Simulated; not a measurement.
Structures of Sr3Bi: which is lowest?

Plane-wave DFT with scalar-relativistic PAW potentials, cutoff 420 eV, Γ-centred meshes chosen by cell and gap, Gaussian smearing with energies taken to zero width. Every cell was relaxed (cell and atoms) in a run of its own, within the symmetry of its start. Functional: PBE.

Relaxed structures (starts from databases or built by putting these elements on another compound's sites):
A. Pm-3n, 8 atoms in the computed cell, a = 6.958 Å; sites (symmetry × multiplicity) Sr -4m.2 × 6, Bi m-3. × 2; start: built
B. Pm-3m, 4 atoms in the computed cell, a = 5.456 Å; sites (symmetry × multiplicity) Sr 4/mm.m × 3, Bi m-3m × 1; start: built
C. I4/mmm, 4 atoms in the computed cell, a = 5.292 Å, c = 11.757 Å; sites (symmetry × multiplicity) Sr -4m2 × 4 + 4/mmm × 2, Bi 4/mmm × 2; start: built
D. P4/mmm, 4 atoms in the computed cell, a = 5.459 Å, c = 5.449 Å; sites (symmetry × multiplicity) Sr 4/mmm × 1 + mmm. × 2, Bi 4/mmm × 1; start: built

**Question.** Rank them by energy. Could pressure change the order?

**Answer.**
| structure | group | E − E(lowest) (meV/atom) | V (Å³/atom) | gap on mesh (eV) |
| --- | --- | --- | --- | --- |
| B | Pm-3m | 0.0 | 40.60 | 0.00 |
| D | P4/mmm | 1.7 | 40.60 | 0.00 |
| C | I4/mmm | 66 | 41.16 | 0.00 |
| A | Pm-3n | 158 | 42.11 | 0.00 |

B and D are level within the 5 meV/atom that separate runs leave open. The two lowest differ in volume by under 3 %, too little for a first-order estimate of what pressure does to that pair (other pairs aren't weighed here). Other structures may lie lower than all of these, and vibrations aren't counted.

Spin-orbit coupling is left out, which matters for the bands of heavy elements. For Tl, Pb and Bi spin-orbit coupling shifts energies too.

Timing: 4 timed runs behind this (PBE cell relaxation; inputs of 4 to 8 atoms) took 37 s to 2.5 min of wall time each, on one thread of Arm Neoverse V1. Launch command: `dft run input.yaml --threads 1 --pin off --max-ram 2560MiB --backend cpu --events-out ev --progress --plain --runs-dir out`. The hosts were shared, and the program was a development build.
